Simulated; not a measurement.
These are results of an electronic-structure code, DFT PBE, scalar-relativistic, plane waves, PAW, and for the lanthanide a 4f-in-core norm-conserving potential, not measurements. Settings: cutoff 690 eV, Γ-centred meshes spaced at most about 0.3 Å⁻¹, and about 0.25 Å⁻¹ or finer for metals (2π included), Gaussian smearing. No spin polarisation in the final relaxations.

Temperature and zero-point effects are left out. All come from trial cells, and lower structures may exist.

Problem. Order these relaxed structures of TmH₂ by energy, lowest first, with the energy over the lowest of them.
1.

```cif
data_structure
_symmetry_space_group_name_H-M 'P4/nmm:1'
_symmetry_Int_Tables_number 129
_cell_length_a 3.3958
_cell_length_b 3.3958
_cell_length_c 5.4373
_cell_angle_alpha 90.000
_cell_angle_beta 90.000
_cell_angle_gamma 90.000
_cell_volume 62.70
loop_
_atom_site_label
_atom_site_type_symbol
_atom_site_symmetry_multiplicity
_atom_site_Wyckoff_symbol
_atom_site_fract_x
_atom_site_fract_y
_atom_site_fract_z
_atom_site_occupancy
Tm1 Tm 2 c 0.00000 0.50000 0.73776 1
H1 H 2 a 0.00000 0.00000 0.00000 1
H2 H 2 c 0.00000 0.50000 0.33720 1
```

2.

```cif
data_structure
_symmetry_space_group_name_H-M 'Fm-3m'
_symmetry_Int_Tables_number 225
_cell_length_a 5.0732
_cell_length_b 5.0732
_cell_length_c 5.0732
_cell_angle_alpha 90.000
_cell_angle_beta 90.000
_cell_angle_gamma 90.000
_cell_volume 130.57
loop_
_atom_site_label
_atom_site_type_symbol
_atom_site_symmetry_multiplicity
_atom_site_Wyckoff_symbol
_atom_site_fract_x
_atom_site_fract_y
_atom_site_fract_z
_atom_site_occupancy
Tm1 Tm 4 a 0.00000 0.00000 0.00000 1
H1 H 8 c 0.25000 0.75000 0.75000 1
```

3.

```cif
data_structure
_symmetry_space_group_name_H-M 'P-3m1'
_symmetry_Int_Tables_number 164
_cell_length_a 3.5699
_cell_length_b 3.5699
_cell_length_c 3.3274
_cell_angle_alpha 90.000
_cell_angle_beta 90.000
_cell_angle_gamma 120.000
_cell_volume 36.72
loop_
_atom_site_label
_atom_site_type_symbol
_atom_site_symmetry_multiplicity
_atom_site_Wyckoff_symbol
_atom_site_fract_x
_atom_site_fract_y
_atom_site_fract_z
_atom_site_occupancy
Tm1 Tm 1 a 0.00000 0.00000 0.00000 1
H1 H 2 d 0.33333 0.66667 0.20577 1
```

4.

```cif
data_structure
_symmetry_space_group_name_H-M 'P6_3/mmc'
_symmetry_Int_Tables_number 194
_cell_length_a 3.6117
_cell_length_b 3.6117
_cell_length_c 5.5084
_cell_angle_alpha 90.000
_cell_angle_beta 90.000
_cell_angle_gamma 120.000
_cell_volume 62.23
loop_
_atom_site_label
_atom_site_type_symbol
_atom_site_symmetry_multiplicity
_atom_site_Wyckoff_symbol
_atom_site_fract_x
_atom_site_fract_y
_atom_site_fract_z
_atom_site_occupancy
Tm1 Tm 2 c 0.33333 0.66667 0.25000 1
H1 H 2 d 0.33333 0.66667 0.75000 1
H2 H 2 a 0.00000 0.00000 0.00000 1
```

Solution. 2 (0 meV/atom), 1 (200 meV/atom), 4 (309 meV/atom), 3 (422 meV/atom). Forms: 2 fluorite type, Fm-3m; 1 Cu2Sb type, P4/nmm; 4 P6_3/mmc; 3 P-3m1. Counting H atoms around Tm (those within 1.25 times the shortest such distance or 1.15 times the sum of covalent radii, 1.27 where that leaves under three; a plus sign parts nearer from farther groups): cell 2 has Tm 8; cell 1 has Tm 5+4; cell 4 has Tm 3+6; cell 3 has Tm 6.

With hydrogen, zero-point motion can shift such differences by 10 meV/atom or more. With atoms moved at random, Fm-3m came back. Other cells relaxed within their symmetry can be saddle points. The part of the Crystallography Open Database at hand lists TmH2 in space group No. 225; sharing a group (Fm-3m) doesn't make a cell the listed structure. Some structure types and database cells were kept out of the candidates from the start, so a known form may be missing.

The lanthanide is trivalent by construction, without f bands, f moments or other valences.

Run times: 4 of the runs behind this (PBE cell relaxation; inputs of 3 to 6 atoms) took 45 s to 2.9 min of wall time each, on one thread of Arm Neoverse V1. Launch command: `dft run input.yaml --threads 1 --pin off --max-ram 2560MiB --backend cpu --events-out ev --progress --plain --runs-dir out`. The hosts were shared, and the program was a development build.
